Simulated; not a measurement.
LuClO, settings compared

Launch command:

```bash
dft run input.yaml --threads 1 --pin off --max-ram 2560MiB --backend cpu --events-out ev --progress --plain --runs-dir out
```

Input:

```yaml
crystal:
  lattice:
    - [3.627312, 0.0, 0.0]
    - [0.0, 3.627312, 0.0]
    - [0.0, 0.0, 8.049346]
  atoms:
    - { symbol: Lu, position: [0.75, 0.75, 0.36724] }
    - { symbol: Lu, position: [0.25, 0.25, 0.63276] }
    - { symbol: Cl, position: [0.25, 0.25, 0.1718] }
    - { symbol: Cl, position: [0.75, 0.75, 0.8282] }
    - { symbol: O, position: [0.75, 0.25, 0.5] }
    - { symbol: O, position: [0.25, 0.75, 0.5] }
  symmetry: { tolerance: 0.0003 }
kpoints:
  mp_grid: { grid: [5, 5, 3], shift: [0, 0, 0] }
magnetization:
  spin_polarized: false
scf:
  occupations: { method: fermi_dirac }
hamiltonian:
  pseudopotentials: { kind: paw }
  xc: pbe
basis:
  ecutwfc: 420
output:
  forces: true
  stress: true
  eigenvalues: true
```

Origin of the cell: a known structure type with other elements, at an estimated volume, so it need not be a known compound.

The smearing width isn't typed, so it takes its default of 0.1 eV.

Output of this run (shortened):

```
SCF iter   1: F=—  HF=-32771.110580 eV  Δρ=3.49e-3  dr2=2.09e-3
SCF iter   2: F=—  HF=-32771.104400 eV  Δρ=1.91e-3  dr2=6.82e-4  defer=4
SCF iter   3: F=—  HF=-32771.104173 eV  Δρ=4.52e-4  dr2=9.96e-5  defer=4
SCF iter   4: F=—  HF=-32771.104188 eV  Δρ=2.23e-4  dr2=2.84e-5  defer=4
SCF iter   5: F=—  HF=-32771.104165 eV  Δρ=1.14e-4  dr2=6.35e-6  defer=4
SCF iter   6: F=—  HF=-32771.104153 eV  Δρ=7.05e-5  dr2=2.87e-6  defer=4
SCF iter   7: F=-32771.104154 eV  HF=-32771.104154 eV  Δρ=9.59e-6  dr2=6.81e-8
SCF 1 converged in 7 iterations: F = -32771.104154 eV  dr2 = 6.81e-8
SCF converged after 7 iterations
Free energy (F): -32771.104154 eV
Harris-Foulkes:  -32771.104154 eV  (|F-HF|=5.69e-8)
Internal energy: -32771.104154 eV  (E = F + TS)
E sigma→0 (E₀):  -32771.104154 eV
Fermi energy:    10.898901 eV
--- Per-component energies (eV) ---
  E_band       = -89.611726
  E_kinetic    = 1525.256561
  E_local      = -21169.561735  (includes V_loc(G=0)·N_el)
  E_nonlocal   = 1308.329112
  E_hartree    = 9283.324200
  E_xc         = -804.766718
  E_vxc        = -957.838664  (∫ρ·V_xc dr)
  E_paw        = -16385.237558  (= ΣΔE_a)
  E_vpaw       = 637.565619  (= ΣTr[D̂ρ^β])
  E_aug_tail   = 0.005344  (compensation charges beyond the density's cutoff)
  E_ewald      = -6528.453359
  E_smearing   = -0.000000  (= −TS)
  Σ components = -32771.104154   (vs F -32771.104154, Δ=0.00e0)
--- Forces (eV/Å), atoms counted from 1 ---
  atom   1  Lu     0.000000     0.000000    -2.529622
  atom   2  Lu     0.000000     0.000000     2.529622
  atom   3  Cl     0.000000     0.000000     0.201383
  atom   4  Cl     0.000000     0.000000    -0.201383
  atom   5  O     -0.000000     0.000000     0.000000
  atom   6  O     -0.000000     0.000000    -0.000000
  max |Σ_I F_I| component: 1.39e-16 eV/Å
--- Stress (GPa, compression-positive) ---
       11.602542       0.000000       0.000000
        0.000000      11.602542       0.000000
        0.000000       0.000000       7.688132
  P = ⅓ Tr σ = 10.2977 GPa (102.977 kbar)
```

The same input was run again with these changes:

1. `hamiltonian.dispersion` default → d3bj; `kpoints.mp_grid.shift` [0, 0, 0] → [0.5, 0.5, 0.5]
2. `magnetization` { spin_polarized: false } → { spin_polarized: true } (starts: flip); `kpoints.mp_grid.grid` [5, 5, 3] → [3, 3, 2]; typed moments: none
3. `hamiltonian.xc` pbe → lda; `scf.initial_density.chi_scale` default → 0.0; `scf.algorithm` default → density_mixing
4. `scf.eigensolver.kind` default → davidson; `basis.precision` default → f64

| run | end | SCF iterations | P (GPa) | max force component (eV/Å) | moment (μB) | ΔE(σ→0) (meV/atom) |
| --- | --- | --- | --- | --- | --- | --- |
| base | converged | 7 | 10.30 | 2.530 | – | 0 |
| 1 | converged | 7 | 8.05 | 2.521 | – | – |
| 2 | converged | 12 | 10.50 | 2.547 | 0.00 | 9.34 |
| 3 | converged | 10 | 1.84 | 1.753 | – | – |
| 4 | converged | 8 | 10.30 | 2.529 | – | 0.00 |

Energies are compared only where functional, datasets, charge and starting cell are the same.

Not properties of the system: run 2 (too coarse or loose: `kpoints.mp_grid.grid` = [3, 3, 2]).

Caveats of the base run: no spin-orbit coupling, though heavy elements are present.

Run 2: spin is on but no moment was typed.

The base run took 4.7 s on 1 thread of Arm Neoverse V1 (shared host), peak memory 0.36 GiB, from the program's own first density.
